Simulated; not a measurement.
Computed with DFT PBE, scalar-relativistic, plane waves, PAW. All cells share a 420 eV cutoff and Γ-centred k meshes spaced at most about 0.3 Å⁻¹ (about 0.25 or finer for metals, 2π included). Spin is collinear in cells that carry moments; the others ran without spin or lost their moments.

Temperature and zero-point effects are left out.

Two relaxed structures of V₂SiN₂:

A. (parallel moments up to 0.3 μB)

Space group P4/mmm (No. 123). a = 3.962 Å, b = 3.962 Å, c = 3.855 Å, α = 90.00°, β = 90.00°, γ = 90.00°
| atom | site | symmetry | x | y | z |
| --- | --- | --- | --- | --- | --- |
| V | 2e | mmm. | 0.0000 | 0.5000 | 0.5000 |
| Si | 1a | 4/mmm | 0.0000 | 0.0000 | 0.0000 |
| N | 1d | 4/mmm | 0.5000 | 0.5000 | 0.5000 |
| N | 1b | 4/mmm | 0.0000 | 0.0000 | 0.5000 |

B. (no moments)

Space group C2 (No. 5). a = 7.444 Å, b = 4.167 Å, c = 7.131 Å, α = 90.00°, β = 97.86°, γ = 90.00°
```csv
atom,site,symmetry,x,y,z
V,4c,1,0.7287,0.4496,0.6553
V,4c,1,0.8988,0.4551,0.1499
Si,4c,1,0.5685,0.4739,0.2353
N,4c,1,0.7868,0.4585,0.3919
N,4c,1,0.8415,0.6625,0.8975
```

Question: Which would you expect to be lower, and how large is the difference?

Answer: B is lower, by 215 meV/atom. A has space group P4/mmm (No. 123), 12.1 Å³/atom and no gap on its mesh; B has space group C2 (No. 5), 11.0 Å³/atom and no gap. Their magnetic states differ too. The denser one is the lower, and pressure would at first widen the difference. In A, V has 4 N at 1.98 Å, 4 Si at 2.76 Å and 4 V at 2.80 Å; Si is surrounded by 2 N at 1.93 Å and 8 V at 2.76 Å; N on its first site has 4 V at 1.98 Å; 1 more site not described. In B, V on its first site has 4 N at 1.98–2.15 Å, 2 Si at 2.45–2.55 Å, 1 Si at 2.71 Å, 2 V at 2.73–2.76 Å and 1 V at 2.93 Å; Si has 2 N at 1.79–1.84 Å and 6 V at 2.40–2.71 Å; N on its first site has 1 Si at 1.84 Å and 4 V at 1.98–2.15 Å; 2 more sites not described. Origin: A, invented; B, invented, then shaken at random and relaxed again.

Another magnetic order may lie lower. Cells relaxed within their symmetry can be saddle points.
